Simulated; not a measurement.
Input

```yaml
crystal:
  lattice:
    - [2.4684614705, 0.0, 0.0]
    - [-1.2342307353, 2.1377503417, 0.0]
    - [0.0, 0.0, 8.1196695754]
  atoms:
    - { symbol: Fe, position: [0.0, 1.0, 1.0], spin: 0.796 }
    - { symbol: Fe, position: [0.0, 1.0, 0.5], spin: 0.796 }
    - { symbol: Fe, position: [0.3333333333, 0.6666666667, 0.25], spin: -1.435 }
    - { symbol: Fe, position: [0.6666666667, 0.3333333333, 0.75], spin: -1.435 }
hamiltonian:
  xc: revpbe
  pseudopotentials:
    kind: paw
    paw:
      Fe: "pseudopotentials/Fe.paw"
basis:
  ecutwfc: 420
  fft_grid_basis: typed
kpoints:
  mp_grid: { grid: [16, 16, 5], shift: [0, 0, 0] }
magnetization:
  spin_polarized: true
scf:
  occupations: { method: fermi_dirac, width: 0.05 }
  lower_state_search: "off"
output:
  stress: true
```

and its output:

```
Engine: dft, x86_64-unknown-linux-gnu
Pseudopotentials: kind: paw
Pseudopotential: Fe, paw, valence charge 16, recommended cutoff 420 eV (normal) 
Functional definition: revPBE
  parameter kappa = 1.245
  parameter beta = 0.06672455060314922
  exchange = pbe_x(kappa = kappa, mu = beta*pi^2/3)
  correlation = pbe_c(beta = beta)
Crystal: 4 atoms, lattice volume = 42.847 Å³
Basis set: ecut = 420 eV, 825 PW (Γ)
Bands: 42, of which v1, the nominal top of the filled ones, is band 32 counted from 1 (31 counted from 0)
Symmetry: 24 space group operations
Space group: P63/mmc (ITA 194), of the structure as read, at distance tolerance 3.5e-5 Å
Magnetic group: BNS 194.263 (UNI 1493), of the structure as read, at distance tolerance 3.5e-5 Å
k-points: 90 of 1280
Non-local potential: Fe, projectors of the file, l = 0: 3, l = 1: 2, l = 2: 3, l = 3: 1
PAW form: soft (Blöchl's): semilocal exchange-correlation on the pseudo side does not see the compensation charge
PAW frozen core: Fe, regenerated for the run's functional, and the local potential with it (the file was generated under x = pbe(κ = 0.804, μ = 0.2195149727645171), c = pbe(β = 0.06672455060314922))
PAW one-centre angular grid: Fe, 590 points (default); XC on 64 Gauss nodes
Initial density: superposition of atomic densities (chi_scale 0.1, normalization cell)
Starting moments: Σ|m| = 4.462 μB on 4 of 4 sites
Initial wavefunctions: pseudopotential atomic-orbital guess
Functional: x = revpbe(κ = 1.245, μ = 0.2195149727645171), c = pbe(β = 0.06672455060314922)
SCF iter   1: F=—  HF=-17935.556975 eV  |F-HF|=—  |Δ(HF+E_count)|=         —  Δρ=6.01e-2 (↑5.49e-2 ↓6.01e-2)  dr2=3.20e0  dr2_m=1.18e-1  M=-1.059 μB ∫|m|=3.711 μB  β_m=0.30  ethr=3.10e-3  ⟨swp⟩=5.0  Hψ=23798  notcnv=0  defer=1
SCF iter   2: F=—  HF=-17935.047129 eV  |F-HF|=—  |Δ(HF+E_count)|=   5.10e-1  Δρ=2.56e-2 (↑2.56e-2 ↓2.32e-2)  dr2=5.93e-1  dr2_m=3.79e-2  M=-1.070 μB ∫|m|=3.815 μB  β_m=0.30  ethr=3.10e-3  ⟨swp⟩=2.7  Hψ=12762  notcnv=0  defer=168
SCF iter   3: F=—  HF=-17935.393368 eV  |F-HF|=—  |Δ(HF+E_count)|=   3.46e-1  Δρ=8.74e-2 (↑8.20e-2 ↓8.74e-2)  dr2=1.52e1  dr2_m=3.03e-2  M=-1.337 μB ∫|m|=3.860 μB  β_m=0.30  ethr=9.27e-4  ⟨swp⟩=2.6  Hψ=11935  notcnv=0  defer=168
SCF iter   4: F=—  HF=-17934.910443 eV  |F-HF|=—  |Δ(HF+E_count)|=   4.83e-1  Δρ=8.67e-3 (↑8.67e-3 ↓7.19e-3)  dr2=4.11e-2  dr2_m=1.27e-2  M=-1.144 μB ∫|m|=3.883 μB  β_m=1.00  ethr=9.27e-4  ⟨swp⟩=2.2  Hψ=10318  notcnv=0  defer=181
SCF iter   5: F=—  HF=-17934.886047 eV  |F-HF|=—  |Δ(HF+E_count)|=   2.44e-2  Δρ=4.63e-3 (↑2.01e-3 ↓4.63e-3)  dr2=7.91e-3  dr2_m=2.76e-3  M=-1.148 μB ∫|m|=3.952 μB  β_m=1.00  ethr=6.43e-5  ⟨swp⟩=3.3  Hψ=15412  notcnv=0  defer=181
SCF iter   6: F=—  HF=-17934.895002 eV  |F-HF|=—  |Δ(HF+E_count)|=   8.95e-3  Δρ=2.96e-3 (↑1.65e-3 ↓2.96e-3)  dr2=2.13e-3  dr2_m=1.36e-3  M=-1.170 μB ∫|m|=3.997 μB  β_m=1.00  ethr=1.24e-5  ⟨swp⟩=2.5  Hψ=10129  notcnv=0  defer=181
...
SCF iter  16: F=—  HF=-17934.914870 eV  |F-HF|=—  |Δ(HF+E_count)|=   1.67e-4  Δρ=7.18e-4 (↑2.53e-4 ↓7.18e-4)  dr2=1.55e-4  dr2_m=8.60e-5  M=-1.352 μB ∫|m|=4.409 μB  β_m=0.87  ethr=2.36e-8  ⟨swp⟩=2.1  Hψ=13856  notcnv=0  defer=176
SCF iter  17: F=—  HF=-17934.914945 eV  |F-HF|=—  |Δ(HF+E_count)|=   7.48e-5  Δρ=3.51e-4 (↑3.43e-4 ↓3.51e-4)  dr2=4.24e-6  dr2_m=4.62e-5  M=-1.350 μB ∫|m|=4.462 μB  β_m=0.93  ethr=2.36e-8  ⟨swp⟩=2.7  Hψ=14276  notcnv=0  defer=176
SCF iter  18: F=—  HF=-17934.915011 eV  |F-HF|=—  |Δ(HF+E_count)|=   6.55e-5  Δρ=2.98e-4 (↑2.98e-4 ↓2.62e-4)  dr2=9.45e-5  dr2_m=1.39e-5  M=-1.312 μB ∫|m|=4.508 μB  β_m=0.97  ethr=6.62e-9  ⟨swp⟩=2.8  Hψ=15499  notcnv=0  defer=176
SCF iter  19: F=—  HF=-17934.915018 eV  |F-HF|=—  |Δ(HF+E_count)|=   7.41e-6  Δρ=3.11e-4 (↑1.72e-4 ↓3.11e-4)  dr2=7.82e-5  dr2_m=2.65e-6  M=-1.296 μB ∫|m|=4.517 μB  β_m=0.83  ethr=6.62e-9  ⟨swp⟩=2.2  Hψ=13717  notcnv=0  defer=176
SCF iter  20: F=—  HF=-17934.915094 eV  |F-HF|=—  |Δ(HF+E_count)|=   7.60e-5  Δρ=1.15e-3 (↑1.03e-3 ↓1.15e-3)  dr2=2.45e-3  dr2_m=3.74e-6  M=-1.298 μB ∫|m|=4.519 μB  β_m=0.48  ethr=6.62e-9  ⟨swp⟩=2.6  Hψ=14109  notcnv=0  defer=176  recentre
SCF iter  21: F=—  HF=-17934.915013 eV  |F-HF|=—  |Δ(HF+E_count)|=   8.12e-5  Δρ=5.53e-5 (↑4.42e-5 ↓5.53e-5)  dr2=2.07e-6  dr2_m=5.99e-7  M=-1.294 μB ∫|m|=4.524 μB  β_m=0.74  ethr=6.62e-9  ⟨swp⟩=2.5  Hψ=13769  notcnv=0  defer=175
SCF iter  22: F=—  HF=-17934.915014 eV  |F-HF|=—  |Δ(HF+E_count)|=   1.53e-6  Δρ=3.17e-5 (↑2.62e-5 ↓3.17e-5)  dr2=6.99e-7  dr2_m=6.09e-8  M=-1.297 μB ∫|m|=4.522 μB  β_m=0.59  ethr=3.24e-9  ⟨swp⟩=2.2  Hψ=10746  notcnv=0  defer=175
SCF iter  23: F=—  HF=-17934.915014 eV  |F-HF|=—  |Δ(HF+E_count)|=   7.14e-8  Δρ=2.26e-5 (↑1.61e-5 ↓2.26e-5)  dr2=3.32e-7  dr2_m=3.58e-8  M=-1.297 μB ∫|m|=4.521 μB  β_m=0.51  ethr=1.09e-9  ⟨swp⟩=2.2  Hψ=12456  notcnv=0  defer=175
iter 24 met the thresholds in force, and the SCF goes on: an eigenvalue changes by 0.77 meV, over its tolerance of 0.50 meV (output.eigenvalues, Limitations)
SCF iter  24: F=-17934.915014 eV  HF=-17934.915014 eV  |F-HF|=3.16e-8  |Δ(HF+E_count)|=   1.88e-8  Δρ=8.85e-6 (↑6.80e-6 ↓8.85e-6)  dr2=4.79e-8  dr2_m=7.55e-9  M=-1.297 μB ∫|m|=4.521 μB  β_m=0.65  ethr=1.56e-10  ⟨swp⟩=2.4  Hψ=24427  notcnv=0
SCF iter  25: F=-17934.915014 eV  HF=-17934.915014 eV  |F-HF|=6.67e-9  |Δ(HF+E_count)|=   1.71e-8  Δρ=3.35e-6 (↑2.51e-6 ↓3.35e-6)  dr2=8.95e-9  dr2_m=1.29e-9  M=-1.298 μB ∫|m|=4.520 μB  ethr=7.49e-11  ⟨swp⟩=1.8  Hψ=22407  notcnv=0
SCF 1 converged in 25 iterations: F = -17934.915014 eV  dr2 = 8.95e-9
SCF converged after 25 iterations
an eigenvalue changed by more than its tolerance at an iteration that met the thresholds in force, so the SCF went on 1 time: the last check found none over its tolerance
Magnetization: -1.2977 μB (31.3512 up, 32.6488 down)
Absolute magnetization: 4.5201 μB (∫|ρ↑−ρ↓|, with the PAW one-centre terms)
Spin contamination: 1.0903 ħ² per cell (⟨S²⟩ above its minimum at these occupations)
Per-site moments (μB) at R_I (Å): [(0.7704397930347112, 1.0182403565774176), (0.7704397930347108, 1.0182403565774176), (-1.429066260210888, 1.0182403565774176), (-1.429066260210888, 1.0182403565774176)]
Free energy (F): -17934.915014 eV
Harris-Foulkes:  -17934.915014 eV  (|F-HF|=6.67e-9)
Internal energy: -17934.866231 eV  (E = F + TS)
E sigma→0 (E₀):  -17934.890622 eV
Entropy (-TS):   -0.048784 eV (-12.196 meV/atom)
Fermi energy:    20.056457 eV
--- Per-component energies (eV) ---
  E_band       = -771.625357
  E_kinetic    = 1411.743530
  E_local      = -7949.406726  (includes V_loc(G=0)·N_el)
  E_nonlocal   = 856.999680
  E_hartree    = 3351.677351
  E_xc         = -475.649673
  E_vxc        = -612.251681  (∫ρ·V_xc dr)
  E_paw        = -5470.407051  (= ΣΔE_a)
  E_vpaw       = -1182.062110  (= ΣTr[D̂ρ^β])
  E_aug_tail   = 0.003290  (compensation charges beyond the density's cutoff)
  E_ewald      = -9659.689367
  E_core_change = -0.137264  (= ΣΔE_core)
  E_smearing   = -0.048784  (= −TS)
  E_closure    = 0.000000  (closes the sum)
  Σ components = -17934.915014   (vs F -17934.915014, Δ=0.00e0)
--- Stress (GPa, compression-positive) ---
       -0.101850      -0.000000       0.000000
        0.000000      -0.101850      -0.000000
        0.000000      -0.000000       0.051001
  P = ⅓ Tr σ = -0.0509 GPa (-0.509 kbar)
```

Timing: the revPBE equation of state behind this (4 atoms in its input) needed 8.5 s on 2 threads (processor not recorded). The program was a development build.
